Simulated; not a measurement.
# VFe: the cost of one run

Program: an electronic-structure code. Level of theory: DFT PBEsol, scalar-relativistic, plane waves, PAW. These are calculated values, not measurements.

2 further runs of the same task are left out: 2 set aside as unsound or not needed.

## 1. The system as given

It takes space group Pm-3m (No. 221, cubic). Conventional cell: a = 3.140 Å, b = 3.140 Å, c = 3.140 Å, α = 90.00°, β = 90.00°, γ = 90.00°. Ta (site symmetry m-3m) is surrounded by 8 Ru at 2.72 Å. Around Ru (site symmetry m-3m) lie 8 Ta at 2.72 Å.

Structure file:

```
CELL_PARAMETERS angstrom
3.13981 0.00000 0.00000
0.00000 3.13981 0.00000
0.00000 0.00000 3.13981
ATOMIC_POSITIONS crystal
Ta 0.50000 0.50000 0.50000
Ru 0.00000 0.00000 0.00000
```

It is the result of an earlier relaxation at this level (volume 15.48 Å³/atom; gap on the mesh: none (metal)).

## 2. Swap Ru → Fe, Ta → V

VFe starts from the relaxed positions of TaRu, with all lengths scaled by 0.932, a guess from tabulated radii. Atoms that may carry a moment start with parallel spins.

## 3. A first look at the start (VFe)

Contents of input.yaml:

```yaml
crystal:
  lattice:
    - [2.9251888059, 0.0, 0.0]
    - [0.0, 2.9251888059, 0.0]
    - [0.0, 0.0, 2.9251888059]
  atoms:
    - { symbol: V, position: [0.5, 0.5, 0.5], spin: 2.0 }
    - { symbol: Fe, position: [0.0, 0.0, 0.0], spin: 4.0 }
basis:
  ecutwfc: 420
kpoints:
  mp_grid: { grid: [6, 6, 6] }
hamiltonian:
  xc: pbesol
scf:
  occupations: { method: gaussian, width: 0.1 }
  lower_state_search: "off"
output:
  forces: true
  stress: true
  eigenvalues: true
  populations: true
magnetization:
  spin_polarized: true
```

Run with:

```console
> dft run input.yaml --threads 1 --pin off --max-ram 2560MiB --backend cpu --events-out ev --progress --plain --runs-dir out
```

**Question.** How long does this run take on 1 thread of Intel Xeon 6975P-C (Granite Rapids), shared host, and how much memory does it need?

About 2.3 s, with a peak of 0.36 GiB.
